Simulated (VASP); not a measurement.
Here is a VASP 6.6.1 calculation.

Contents of POSCAR:

```
H
1.0
   10.0000000000      0.0000000000      0.0000000000
    0.0000000000     10.0000000000      0.0000000000
    0.0000000000      0.0000000000     10.0000000000
H
2
Direct
    0.5000000000      0.5000000000      0.4650000000
    0.5000000000      0.5000000000      0.5350000000
```

Contents of INCAR.step1:

```
  PREC = Accurate
  ENCUT = 450
  EDIFF = 1E-5
  ISMEAR = 0
  SIGMA = 0.02
  LREAL = F
  LASPH = T
  NELM = 100
  ALGO = Normal
  ISIF = 2
  LWAVE = T
  NBANDS = 8
  GGA = PE
```

File INCAR.step2:

```
  PREC = Accurate
  ENCUT = 450
  EDIFF = 1E-6
  ISMEAR = 0
  SIGMA = 0.02
  LREAL = F
  LASPH = T
  NELM = 100
  ALGO = Normal
  ISIF = 2
  LWAVE = F
  LCHARG = T
  GGA = PE
  LHFCALC = T
  HFSCREEN = 0.2
  PRECFOCK = Fast
  LELF = T
  LVHAR = T
  LVACPOTAV = T
  NBANDS = 8
  ISTART = 1
```

The input KPOINTS:

```
regular mesh
0
Gamma
  1 1 1
```

Potentials or basis: VASP PAW PBE potentials, release 64 (H).

Command:

```sh
$ cat potpaw_PBE.64/H/POTCAR > POTCAR
$ cp INCAR.step1 INCAR
$ mpirun -np 1 vasp_std > vasp.out
$ cp INCAR.step2 INCAR
$ mpirun -np 1 vasp_std > vasp.out
```

Q: Predict the gap between the frontier levels.

A: 11.60 eV.

Q: Predict the largest force.

A: 1.836 eV/Å.

Forces in eV/Å, atoms in the order of the input:
```
H    0.000  0.000 -1.836
H    0.000  0.000  1.836
```

Caveat: the PAW data sets were made with another functional, which shifts forces and pressure a little.

Timing: the HSE06 single point behind this (2 atoms in its input) needed 47 s of wall time on one MPI rank of AMD EPYC 9R45 (Zen 5). The host was shared, so the time is rough.
